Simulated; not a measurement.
The calculation used DFT PBE, scalar-relativistic, plane waves, PAW. All cells share a 420 eV cutoff and Γ-centred k meshes spaced at most about 0.3 Å⁻¹ (2π included). No spin polarisation in the final relaxations.

All energies are static (0 K, no zero-point motion). All come from trial cells, and lower structures may exist.

Question: Order these relaxed structures of SiGeO₄ by energy, lowest first, with the energy over the lowest of them.
A.

```xyz
6
Lattice="-2.4766 3.0082 3.0338 2.4766 -3.0082 3.0338 2.4766 3.0082 -3.0338" Properties=species:S:1:pos:R:3 pbc="T T T"
Si    2.4766    0.0000    0.0000
Ge    0.0000    0.0000    0.0000
O     3.6210    0.8668    0.8654
O    -1.1444    2.1414    3.8992
O     1.3323    0.8668   -0.8654
O     1.1444    2.1414    2.1685
```

B.

```xyz
6
Lattice="-2.5182 2.5182 3.7504 2.5182 -2.5182 3.7504 2.5182 2.5182 -3.7504" Properties=species:S:1:pos:R:3 pbc="T T T"
Si    0.0000    0.0000    0.0000
Ge    2.5182    0.0000    1.8752
O     1.8735    1.3142    2.8482
O     3.8324    0.6447    0.9022
O     0.6447    1.2040   -0.9022
O    -1.3142    1.8735    4.6526
```

C.

```xyz
6
Lattice="3.0648 -3.1021 0.0000 3.0648 3.1021 0.0000 0.0000 0.0000 2.7980" Properties=species:S:1:pos:R:3 pbc="T T T"
Si    0.0000    0.0000    0.0000
Ge    3.0648    0.0000    1.3990
O     4.3073    0.0000    0.0000
O     1.8223    0.0000    0.0000
O     3.0648    1.9568    1.3990
O     3.0648   -1.9568    1.3990
```

D.

```xyz
12
Lattice="5.4660 0.0000 0.0000 -2.7330 4.7337 0.0000 0.0000 0.0000 8.9231" Properties=species:S:1:pos:R:3 pbc="T T T"
Si    0.0000    3.1558    0.5578
Si    2.7330    1.5779    5.0194
Ge    0.0000    3.1558    3.9049
Ge    2.7330    1.5779    8.3665
O     0.0000    3.1558    2.1741
O     2.7330    1.5779    6.6357
O     0.0000    4.6794    0.0185
O     1.4134    2.3397    4.4801
O    -1.3195    2.3939    0.0185
O     2.7330    0.0542    4.4801
O     1.3195    2.3939    0.0185
O     4.0525    2.3397    4.4801
```

Answer: B (0 meV/atom), D (67 meV/atom), C (115 meV/atom), A (313 meV/atom). Forms: B I-4; D P6_3mc; C Si and Ge ordered on rutile sites, Cmmm; A I222. Counting O atoms around Ge and Si (those within 1.25 times the shortest such distance or 1.15 times the sum of covalent radii, 1.27 where that leaves under three): B has Si 4, Ge 4; D has Si 4, Ge 4; C has Si 6, Ge 6; A has Si 4, Ge 4.

No dispersion correction is applied, so the spacing and binding between layers, chains or molecules are poorly described (I222), and this can change margins and order among such cells. With atoms moved at random, I-4 came back. Other cells relaxed within their symmetry can be saddle points. Some types were kept out of the candidates beforehand, so the set may lack a known form.

Timing: 4 of the runs behind this (PBE cell relaxation; inputs of 6 to 12 atoms) took 28 s to 3.9 min of wall time each, on one thread of Intel Xeon at 2.5 GHz (Skylake/Cascade Lake). Launch command: `dft run input.yaml --threads 1 --pin off --max-ram 2560MiB --backend cpu --events-out ev --progress --plain --runs-dir out`. The hosts were shared, and the program was a development build.
